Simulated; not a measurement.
## What a trial cell of Ta3BN3 relaxes into

These are results of DFT PBE, scalar-relativistic, plane waves, PAW, not measurements. Cutoff 420 eV, Gaussian smearing, Γ-centred meshes. Cell and atoms relax first on a coarse mesh, the cell is then made exact in the group found at 0.06 to 0.08 Å, and last on a converged mesh; the steps can't lower the symmetry of their start. No spin polarisation.

Recipe of this trial structure of Ta3BN3: random cell by space group and Wyckoff sites (Pm-3m, No. 221). Its size is a rough estimate.

```
CELL_PARAMETERS angstrom
4.78112 0.00000 0.00000
0.00000 4.78112 0.00000
0.00000 0.00000 4.78112
ATOMIC_POSITIONS crystal
Ta 0.50000 0.00000 0.00000
Ta 0.00000 0.50000 0.00000
Ta 0.00000 0.00000 0.50000
B 0.00000 0.00000 0.00000
N 0.00000 0.50000 0.50000
N 0.50000 0.00000 0.50000
N 0.50000 0.50000 0.00000
```

The zero of energy is the elements' standard structures at the same level (N₂ as a molecule); no fitted shifts are applied.

**Question.** What does it relax into?

**Answer.** The symmetry stays Pm-3m (No. 221). The volume per atom shrinks by 24.6 %, from 15.6 to 11.8 Å³. The shortest distance goes from 2.39 Å (Ta–B and Ta–N) to 2.18 Å (Ta–B and Ta–N). Conventional cell: a = 4.352 Å. Ta has 2 B at 2.18 Å, 4 N at 2.18 Å and 8 Ta at 3.08 Å; B has 6 Ta at 2.18 Å; N is surrounded by 4 Ta at 2.18 Å.

```yaml
crystal:
  lattice:
    - [4.35232, 0.00000, 0.00000]
    - [0.00000, 4.35232, 0.00000]
    - [0.00000, 0.00000, 4.35232]
  atoms:
    - { symbol: Ta, position: [0.50000, 0.00000, 0.00000] }
    - { symbol: Ta, position: [0.00000, 0.50000, 0.00000] }
    - { symbol: Ta, position: [0.00000, 0.00000, 0.50000] }
    - { symbol: B, position: [0.00000, 0.00000, 0.00000] }
    - { symbol: N, position: [0.00000, 0.50000, 0.50000] }
    - { symbol: N, position: [0.50000, 0.00000, 0.50000] }
    - { symbol: N, position: [0.50000, 0.50000, 0.00000] }
```

**Question.** How does it come out in energy, and is it a metal?

**Answer.** The energy over the elements is −0.84 eV/atom and the gap on the 8×8×8 mesh of the 7-atom cell is 0 eV (a metal).

Whether it is stable depends on the other phases of the system, which aren't compared here.

The last run used Gaussian smearing of 0.10 eV. Spin–orbit coupling, which can matter for Ta, is left out. A later test with randomly moved atoms came back to the same energy, though modes that don't fit the test's cell weren't probed.

Wall times with 7 atoms in the input, where recorded: PBE single point, 6.7 s; PBE cell relaxation (2 runs), 8 to 22 s each. They ran on one thread of Arm Neoverse V1. Launch command: `dft run input.yaml --threads 1 --pin off --max-ram 2560MiB --backend cpu --events-out ev --progress --plain --runs-dir out`. The times give a sense of scale, and aren't a controlled comparison. The hosts were shared, and the program was a development build.
